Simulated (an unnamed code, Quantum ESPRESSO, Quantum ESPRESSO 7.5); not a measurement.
**BaO(001): dielectric constant from slabs in a field**

How well do thin films like BaO(001), 5 layers screen a field, with the ions clamped and free?

Program: Quantum ESPRESSO 7.5. Level of theory: plane-wave DFT, LDA, GBRV ultrasoft pseudopotentials (geometry by the unnamed code with PAW datasets; geometry under PBE). Results are calculated unless marked as measured.

### Step 1. The structure

The cell holds 10 atoms: 5 Ba and 5 O. Cell: a = 3.967 Å, b = 3.967 Å, c = 27.220 Å, α = 90.0°, β = 90.0°, γ = 90.0°. It derives from BaO. Vacuum lies along c.

### Step 2. Geometry from the unnamed code, 5 layers

The geometry comes first, from a plane-wave PAW code, so that the later runs on this slab share one structure.

The input, input.yaml:

```yaml
crystal:
  lattice:
    - [3.9668690425, 0.0, 0.0]
    - [0.0, 3.9668690425, 0.0]
    - [0.0, 0.0, 27.22]
  atoms:
    - { symbol: Ba, position: [0.0, 0.0, 0.293901543] }
    - { symbol: O, position: [0.5, 0.5, 0.293901543] }
    - { symbol: Ba, position: [0.5, 0.5, 0.3969507715] }
    - { symbol: O, position: [0.0, 0.0, 0.3969507715] }
    - { symbol: Ba, position: [0.0, 0.0, 0.5] }
    - { symbol: O, position: [0.5, 0.5, 0.5] }
    - { symbol: Ba, position: [0.5, 0.5, 0.6030492285] }
    - { symbol: O, position: [0.0, 0.0, 0.6030492285] }
    - { symbol: Ba, position: [0.0, 0.0, 0.706098457] }
    - { symbol: O, position: [0.5, 0.5, 0.706098457] }
kpoints:
  mp_grid: { grid: [6, 6, 1] }
hamiltonian:
  xc: pbe
scf:
  occupations: { method: fixed }
  convergence: { dr2_threshold: 1.0e-09 }
efield:
  axis: 3
  dipole_correction: true
  ramp_position: 0.97
  ramp_width: 0.04
relax:
  f_tol: 0.003
output:
  write_potential: true
  write_density: true
  volumetric_format: npy
```

Run with:

```
> dft run input.yaml --threads 8 --pin off --max-ram 16384MiB --backend cpu --events-out ev --progress --plain --runs-dir out
```

Numbers of over 12 decimals in the logs are rounded to 6 here.

Output:

```text
Engine: dft, aarch64-unknown-linux-gnu
Pseudopotentials: kind: paw
Pseudopotential: Ba, paw, valence charge 10, recommended cutoff 420 eV (normal), Ba.paw
Pseudopotential: O, paw, valence charge 6, recommended cutoff 420 eV (normal), O.paw
Functional definition: PBE
  parameter kappa = 0.804
  parameter beta = 0.066725
  exchange = pbe_x(kappa = kappa, mu = beta*pi^2/3)
  correlation = pbe_c(beta = beta)
Crystal: 10 atoms, lattice volume = 428.335 Å³
Basis set: ecut = 420 eV, 8395 PW (Γ), exchange–correlation on 54×54×384 points (8 copies of the dense FFT grid, shifted against one another)
Bands: 50, of which v1, the nominal top of the filled ones, is band 40 counted from 1 (39 counted from 0)
Symmetry: 8 space group operations
k-points: 10 of 36
Non-local potential: Ba, projectors of the file, l = 0: 3, l = 1: 2, l = 2: 2, l = 3: 2
Non-local potential: O, projectors of the file, l = 0: 2, l = 1: 2, l = 2: 1
PAW form: soft (Blöchl's): semilocal exchange-correlation on the pseudo side does not see the compensation charge
PAW one-centre angular grid: Ba, 194 points (default); XC on 64 Gauss nodes
PAW one-centre angular grid: O, 110 points (default); XC on 64 Gauss nodes
Initial density: superposition of atomic densities (neutral atoms: chi_scale 0, normalization atom), corrected by the library's trained network
Initial wavefunctions: pseudopotential atomic-orbital guess
Functional: x = pbe(κ = 0.804, μ = 0.219515), c = pbe(β = 0.066725)
SCF iter   1: F=—  HF=-32596.927200 eV  |F-HF|=—  |Δ(HF+E_count)|=         —  Δρ=8.47e-4  dr2=1.77e-2  ethr=1.77e-3  p=0.002 e·Å  D=6.39e-4 V/Å  ΔV_dip=-0.02 eV  dr2_dipole=3.64e-6  V_vac-E_F(+/−)=3.25/3.27 eV  ⟨swp⟩=6.7  Hψ=2259  notcnv=0  defer=72
efield: sawtooth ramp at fractional position 0.9700 (set: `efield.ramp_position`, or a place that a band, a saddle search or an elastic batch's reference lends), width 0.0400; the density the first Hamiltonian is built on has a dipole p = 0.002 e·Å; the dipole correction subtracts the counter field D = 6.39e-4 V/Å, which shifts the + side's vacuum level by -0.02 eV against the − side's; the planar-averaged density in the ramp window peaks in size at 4.9e-5 e/Å³
preconditioner: auto → Resta (q_TF=auto, 2.063 Å⁻¹)  ε∞=2.7  [insulator: Δε(μ)=2.156 eV  Ē_g=11.548 eV  n_scr=60 (ndim 8)  ℏωp=15.0 eV  f_vac=0.457  ε∞_Penn≈2.7  vacuum switching on, ρ_ref=9.7e-3 e/Å³]
SCF iter   2: F=—  HF=-32596.927792 eV  |F-HF|=—  |Δ(HF+E_count)|=   5.92e-4  Δρ=7.67e-4  dr2=2.65e-3  ethr=2.21e-5  p=0.000 e·Å  D=1.03e-4 V/Å  ΔV_dip=-0.00 eV  dr2_dipole=2.47e-9  V_vac-E_F(+/−)=3.30/3.31 eV  ⟨swp⟩=4.2  Hψ=954  notcnv=0  defer=80
density mixer auto → msr1: gapped (density of states about μ 0.05 of a free-electron gas's, 60 screened modes)
SCF iter   3: F=—  HF=-32596.928593 eV  |F-HF|=—  |Δ(HF+E_count)|=   8.01e-4  Δρ=5.06e-4  dr2=1.28e-3  ethr=3.32e-6  p=0.000 e·Å  D=1.22e-5 V/Å  ΔV_dip=-0.00 eV  dr2_dipole=4.16e-8  V_vac-E_F(+/−)=3.35/3.35 eV  ⟨swp⟩=3.1  Hψ=835  notcnv=0  defer=80
SCF iter   4: F=—  HF=-32596.928747 eV  |F-HF|=—  |Δ(HF+E_count)|=   1.55e-4  Δρ=1.53e-4  dr2=1.21e-4  ethr=1.60e-6  p=-0.000 e·Å  D=-1.68e-5 V/Å  ΔV_dip=0.00 eV  dr2_dipole=3.25e-8  V_vac-E_F(+/−)=3.35/3.35 eV  ⟨swp⟩=2.9  Hψ=691  notcnv=0  defer=80
SCF iter   5: F=—  HF=-32596.928901 eV  |F-HF|=—  |Δ(HF+E_count)|=   1.53e-4  Δρ=7.41e-5  dr2=2.06e-5  ethr=1.52e-7  p=-0.000 e·Å  D=-2.18e-6 V/Å  ΔV_dip=0.00 eV  dr2_dipole=2.66e-11  V_vac-E_F(+/−)=3.36/3.36 eV  ⟨swp⟩=2.7  Hψ=799  notcnv=0  defer=79
SCF iter   6: F=—  HF=-32596.928898 eV  |F-HF|=—  |Δ(HF+E_count)|=   2.55e-6  Δρ=2.98e-5  dr2=3.66e-6  ethr=2.57e-8  p=-0.000 e·Å  D=-1.43e-6 V/Å  ΔV_dip=0.00 eV  dr2_dipole=1.33e-10  V_vac-E_F(+/−)=3.36/3.36 eV  ⟨swp⟩=2.0  Hψ=815  notcnv=0  defer=78
SCF iter   7: F=—  HF=-32596.929211 eV  |F-HF|=—  |Δ(HF+E_count)|=   3.13e-4  Δρ=5.89e-6  dr2=1.63e-7  ethr=4.58e-9  p=-0.000 e·Å  D=-6.81e-7 V/Å  ΔV_dip=0.00 eV  dr2_dipole=1.89e-11  V_vac-E_F(+/−)=3.36/3.36 eV  ⟨swp⟩=2.1  Hψ=749  notcnv=0  defer=75
SCF iter   8: F=—  HF=-32596.929211 eV  |F-HF|=—  |Δ(HF+E_count)|=   5.25e-7  Δρ=1.86e-6  dr2=1.70e-8  ethr=2.03e-10  p=0.000 e·Å  D=1.47e-6 V/Å  ΔV_dip=-0.00 eV  dr2_dipole=9.99e-13  V_vac-E_F(+/−)=3.36/3.36 eV  ⟨swp⟩=2.0  Hψ=860  notcnv=0  defer=75
SCF iter   9: F=—  HF=-32596.929211 eV  |F-HF|=—  |Δ(HF+E_count)|=   5.08e-8  Δρ=1.54e-6  dr2=9.94e-9  ethr=2.13e-11  p=0.000 e·Å  D=1.12e-6 V/Å  ΔV_dip=-0.00 eV  dr2_dipole=5.02e-12  V_vac-E_F(+/−)=3.36/3.36 eV  ⟨swp⟩=2.0  Hψ=820  notcnv=0  defer=75
SCF iter  10: F=-32596.929211 eV  HF=-32596.929211 eV  |F-HF|=1.46e-10  |Δ(HF+E_count)|=   1.48e-9  Δρ=3.40e-7  dr2=5.15e-10  ethr=1.25e-12  p=0.000 e·Å  D=1.54e-6 V/Å  ΔV_dip=-0.00 eV  dr2_dipole=1.68e-13  V_vac-E_F(+/−)=3.36/3.36 eV  ⟨swp⟩=6.4  Hψ=3272  notcnv=0
SCF 1 converged in 10 iterations: F = -32596.929211 eV  dr2 = 5.15e-10
  greatest PAW one-centre occupation: 0.955 electrons in one spin orbital (limit 2), on the Ba atom at site 6 (counted from 0), in its partial waves of l = 0
relax step   1: F+E_penalty+E_count = -32596.92921138 eV  Δ(F+E_penalty+E_count) = +0.000e0 eV  max|allowed force component| = 6.097e-1 eV/Å  Δτ_max = 0.0000 Å  (10 SCF iters, accepted)
Initial density: handed on by an earlier stage of this run
Initial wavefunctions: those handed on with the density
iter 1 solved again at ethr=1.15e-3 eV; its pass at ethr=3.10e-3 eV (dr2=9.20e-1 eV) is discarded
SCF iter   1: F=—  HF=-32597.237701 eV  |F-HF|=—  |Δ(HF+E_count)|=         —  Δρ=7.00e-3  dr2=9.25e-1  ethr=1.15e-3  p=0.000 e·Å  D=7.75e-7 V/Å  ΔV_dip=-0.00 eV  dr2_dipole=2.12e-12  V_vac-E_F(+/−)=3.63/3.63 eV  ⟨swp⟩=1.0  Hψ=1980  notcnv=0  defer=51
efield: sawtooth ramp at fractional position 0.9700 (set: `efield.ramp_position`, or a place that a band, a saddle search or an elastic batch's reference lends), width 0.0400; the density the first Hamiltonian is built on has a dipole p = 0.000 e·Å; the dipole correction subtracts the counter field D = 7.75e-7 V/Å, which shifts the + side's vacuum level by -0.00 eV against the − side's; the planar-averaged density in the ramp window peaks in size at 7.8e-7 e/Å³
preconditioner: auto → Resta (q_TF=auto, 2.063 Å⁻¹)  ε∞=2.7  [insulator: Δε(μ)=2.360 eV  Ē_g=11.561 eV  n_scr=60 (ndim 8)  ℏωp=15.0 eV  f_vac=0.454  ε∞_Penn≈2.7  vacuum switching on, ρ_ref=9.7e-3 e/Å³]
[...]
SCF 3 converged in 12 iterations: F = -32597.078597 eV  dr2 = 5.07e-11
relax step   3: F+E_penalty+E_count = -32597.07859713 eV  Δ(F+E_penalty+E_count) = -1.071e-1 eV  max|allowed force component| = 3.856e-2 eV/Å  Δτ_max = 0.1893 Å  (12 SCF iters, accepted)
[...]
relax step   4: F+E_penalty+E_count = -32597.08141843 eV  Δ(F+E_penalty+E_count) = -2.821e-3 eV  max|allowed force component| = 2.410e-2 eV/Å  Δτ_max = 0.0310 Å  (10 SCF iters, accepted)
[...]
relax step   5: F+E_penalty+E_count = -32597.08157206 eV  Δ(F+E_penalty+E_count) = -1.536e-4 eV  max|allowed force component| = 8.313e-3 eV/Å  Δτ_max = 0.0077 Å  (8 SCF iters, accepted)
SCF iter   1: F=—  HF=-32597.081271 eV  |F-HF|=—  |Δ(HF+E_count)|=         —  Δρ=3.33e-5  dr2=8.98e-6  ethr=4.15e-7  p=0.000 e·Å  D=9.62e-7 V/Å  ΔV_dip=-0.00 eV  dr2_dipole=3.14e-15  V_vac-E_F(+/−)=3.18/3.18 eV  ⟨swp⟩=2.5  Hψ=864  notcnv=0  defer=77
efield: sawtooth ramp at fractional position 0.9700 (set: `efield.ramp_position`, or a place that a band, a saddle search or an elastic batch's reference lends), width 0.0400; the density the first Hamiltonian is built on has a dipole p = 0.000 e·Å; the dipole correction subtracts the counter field D = 9.62e-7 V/Å, which shifts the + side's vacuum level by -0.00 eV against the − side's; the planar-averaged density in the ramp window peaks in size at 7.5e-7 e/Å³
preconditioner: auto → Resta (q_TF=auto, 2.063 Å⁻¹)  ε∞=2.7  [insulator: Δε(μ)=2.192 eV  Ē_g=11.415 eV  n_scr=60 (ndim 8)  ℏωp=15.0 eV  f_vac=0.467  ε∞_Penn≈2.7  vacuum switching on, ρ_ref=9.4e-3 e/Å³]
SCF iter   2: F=—  HF=-32597.081271 eV  |F-HF|=—  |Δ(HF+E_count)|=   1.15e-7  Δρ=1.75e-5  dr2=2.10e-6  ethr=1.12e-8  p=0.000 e·Å  D=9.50e-7 V/Å  ΔV_dip=-0.00 eV  dr2_dipole=8.26e-17  V_vac-E_F(+/−)=3.18/3.18 eV  ⟨swp⟩=2.0  Hψ=707  notcnv=0  defer=41  κ⁻¹=1.0e0(r=1)
density mixer auto → broyden: gapped, where msr1 would fit the directions that read negative (density of states about μ 0.06 of a free-electron gas's, 60 screened modes)
SCF iter   3: F=—  HF=-32597.081583 eV  |F-HF|=—  |Δ(HF+E_count)|=   3.12e-4  Δρ=1.33e-5  dr2=8.12e-7  ethr=2.62e-9  p=0.000 e·Å  D=9.45e-7 V/Å  ΔV_dip=-0.00 eV  dr2_dipole=4.38e-14  V_vac-E_F(+/−)=3.18/3.18 eV  ⟨swp⟩=2.0  Hψ=721  notcnv=0  defer=40  κ⁻¹=4.3e-1(r=2)
SCF iter   4: F=—  HF=-32597.081583 eV  |F-HF|=—  |Δ(HF+E_count)|=   1.43e-7  Δρ=3.65e-6  dr2=6.75e-8  ethr=1.02e-9  p=0.000 e·Å  D=9.14e-7 V/Å  ΔV_dip=-0.00 eV  dr2_dipole=2.79e-14  V_vac-E_F(+/−)=3.18/3.18 eV  ⟨swp⟩=2.0  Hψ=715  notcnv=0  defer=40  κ⁻¹=1.9e-2(r=3)
SCF iter   5: F=—  HF=-32597.081583 eV  |F-HF|=—  |Δ(HF+E_count)|=   2.64e-9  Δρ=1.19e-6  dr2=5.51e-9  ethr=8.43e-11  p=0.000 e·Å  D=9.52e-7 V/Å  ΔV_dip=-0.00 eV  dr2_dipole=1.81e-14  V_vac-E_F(+/−)=3.18/3.18 eV  ⟨swp⟩=2.6  Hψ=822  notcnv=0  defer=40  κ⁻¹=1.6e-3(r=4)
SCF iter   6: F=—  HF=-32597.081583 eV  |F-HF|=—  |Δ(HF+E_count)|=   2.00e-9  Δρ=6.93e-7  dr2=1.83e-9  ethr=1.25e-12  p=0.000 e·Å  D=9.28e-7 V/Å  ΔV_dip=-0.00 eV  dr2_dipole=1.96e-14  V_vac-E_F(+/−)=3.18/3.18 eV  ⟨swp⟩=7.3  Hψ=2876  notcnv=0  κ⁻¹=7.8e-4(r=5)
SCF iter   7: F=-32597.081583 eV  HF=-32597.081583 eV  |F-HF|=1.06e-10  |Δ(HF+E_count)|=  4.80e-10  Δρ=1.98e-7  dr2=9.89e-11  ethr=1.25e-12  p=0.000 e·Å  D=8.97e-7 V/Å  ΔV_dip=-0.00 eV  dr2_dipole=3.51e-16  V_vac-E_F(+/−)=3.18/3.18 eV  ⟨swp⟩=7.0  Hψ=2678  notcnv=0
SCF 6 converged in 7 iterations: F = -32597.081583 eV  dr2 = 9.89e-11
relax step   6: F+E_penalty+E_count = -32597.08158312 eV  Δ(F+E_penalty+E_count) = -1.106e-5 eV  max|allowed force component| = 2.633e-4 eV/Å  Δτ_max = 0.0011 Å  (7 SCF iters, accepted)
NSCF: frozen V_eff on 10 k-points
the band table was solved once a step of the walk had ended and its energy, with any forces and stress, was formed, with the checks that follow a solve (2878 applications of the Hamiltonian). They found nothing against the state; the energy, forces and stress were not computed again (output.eigenvalues in the input reference)
WARN: The input density's exchange-correlation potential varies sharply where the density is thin. Do not read a vacuum level from v_tot or v_xc, or from such a field of the output density. On a cell that repeats whose density bears no net charge and no dipole along the vacuum's axis use v_es (v_loc + v_h of the components); under efield.dipole_correction with no amplitude use v_es + v_field, which holds any external [...]
SCF converged after 7 iterations
Stability not checked: this state was not tested for a lower state beside it, because the mixer in use, unlike msr1, does not test its closes by its own steps (another_mixer; see scf.mixing.algorithm and scf.lower_state_search)
Free energy (F): -32597.081583 eV
Harris-Foulkes:  -32597.081583 eV  (|F-HF|=1.06e-10)
Internal energy: -32597.081583 eV  (E = F + TS)
E sigma→0 (E₀):  -32597.081583 eV
Fermi energy:    2.608502 eV
Dipole field:    D = 0.000001 V/Å  (p = 0.000002 e·Å, saw-weighted, corrected)
Work function:   Φ+ = 3.1766 eV   Φ− = 3.1766 eV
Levels:          The Fermi level and band energies are counted from a zero that moves with the ramp; work functions are not
--- Per-component energies (eV) ---
  E_band       = -548.403858
  E_kinetic    = 1717.825171
  E_local      = -45050.763644  (includes V_loc(G=0)·N_el)
  E_nonlocal   = 524.642117
  E_hartree    = 21886.174436
  E_xc         = -1217.191492
  E_vxc        = -1158.936351  (∫ρ·V_xc dr)
  E_paw        = -26916.402677  (= ΣΔE_a)
  E_vpaw       = -353.531827  (= ΣTr[D̂ρ^β])
  E_aug_tail   = 0.011844  (compensation charges beyond the density's cutoff)
  E_efield     = 0.000000  (sawtooth field / dipole correction)
  E_vefield    = -0.000020  (∫n·V_field dr)
  E_ewald      = 16458.622663
  E_smearing   = -0.000000  (= −TS)
  E_closure    = -0.000000  (closes the sum)
  Σ components = -32597.081583   (vs F -32597.081583, Δ=0.00e0)
--- Forces (eV/Å), atoms counted from 1 ---
  atom   1  Ba     0.00000000     0.00000000     0.00012923
  atom   2  O      0.00000000     0.00000000    -0.00008629
  atom   3  Ba     0.00000000     0.00000000    -0.00026332
  atom   4  O     -0.00000000     0.00000000    -0.00008969
  atom   5  Ba    -0.00000000     0.00000000     0.00000077
  atom   6  O     -0.00000000     0.00000000     0.00000011
  atom   7  Ba    -0.00000000     0.00000000     0.00026234
  atom   8  O     -0.00000000     0.00000000     0.00008962
  atom   9  Ba    -0.00000000     0.00000000    -0.00012873
  atom  10  O     -0.00000000     0.00000000     0.00008591
  max |Σ_I F_I| component: 5.12e-8 eV/Å
--- Band table (eV; the first three rows and the last of 10) ---
  k-point 0: bands = [... 36 lower, 2.4685, 2.4827, 2.4827, 2.6085, 4.8018, 4.8386, 4.8921, 5.2413, ... 6 higher]
  k-point 1: bands = [... 36 lower, 2.2165, 2.2261, 2.2328, 2.5725, 5.0760, 5.1508, 5.4490, 5.8283, ... 6 higher]
  k-point 2: bands = [... 36 lower, 1.7679, 1.8903, 2.0660, 2.4456, 5.7883, 5.8406, 6.8981, 6.9129, ... 6 higher]
  k-point 9: bands = [... 36 lower, 2.5554, 2.5907, 2.5907, 2.5951, 5.1210, 5.1210, 6.0444, 6.0444, ... 6 higher]
--- Relaxed structure (6 steps of the walk, 6 accepted, 0 SCFs on fresh bases) ---
  F+E_penalty+E_count = -32597.08158312 eV   max|allowed force component| = 2.633e-4 eV/Å
  atoms:
    - { symbol: Ba, position: [0, 0.0, 0.297719] }
    - { symbol: O, position: [0.500000, 0.500000, 0.302552] }
    - { symbol: Ba, position: [0.500000, 0.500000, 0.397475] }
    - { symbol: O, position: [0, 0.0, 0.394791] }
    - { symbol: Ba, position: [0, 0.0, 0.500000] }
    - { symbol: O, position: [0.500000, 0.500000, 0.500000] }
    - { symbol: Ba, position: [0.500000, 0.500000, 0.602525] }
    - { symbol: O, position: [0, 0.0, 0.605209] }
    - { symbol: Ba, position: [0, 0.0, 0.702281] }
    - { symbol: O, position: [0.500000, 0.500000, 0.697448] }
```

Run time: 16 s. Hardware: 8 threads of Arm Neoverse V2, shared host; peak memory 1.1 GiB.

Step by step:

```tsv
step	energy less that of the first step (eV)	largest force component (eV/Å)
1	0.0000	0.6097
2	-0.0423	0.7841
3	-0.1494	0.0386
4	-0.1522	0.0241
5	-0.1524	0.0083
6	-0.1524	0.0003
```

The atoms that moved most (Å):

```tsv
atom	dx	dy	dz	length
O2	0.000	0.000	0.235	0.235
O10	0.000	0.000	-0.235	0.235
Ba9	0.000	0.000	-0.104	0.104
Ba1	0.000	0.000	0.104	0.104
O8	0.000	0.000	0.059	0.059
O4	0.000	0.000	-0.059	0.059
Ba3	0.000	0.000	0.014	0.014
Ba7	0.000	0.000	-0.014	0.014
```

The relaxation lowers the energy by 15 meV an atom.

Read from the output:

| Quantity | Value |
| --- | --- |
| free energy | -32597.0816 eV |
| gap by band count | 2.193 eV |
| symmetry operations | 8 |
| dipole along the normal | 2.16e-6 e·Å |
| valence top, on the run's zero | 2.609 eV |
| vacuum level at the upper face over the valence top of the mesh | 3.177 eV |
| vacuum level at the lower face over the valence top of the mesh | 3.177 eV |

(Continued in part 2 of 7.)

[Logs are printed without paths, hosts, clocks, repeated set-up lines and the standing remarks that a program may print on its own settings, such as how far it seeks lower states.]

[Hosts, paths, dates, database ids (printed as entryN), source tags and the programs' standing remarks are cut or masked in the printed files.]

[Maps of the electrostatic potential energy from the unnamed code leave out the sawtooth potential of an applied field or a dipole correction, so their vacuum need not be flat; planar profiles and work functions include it.]
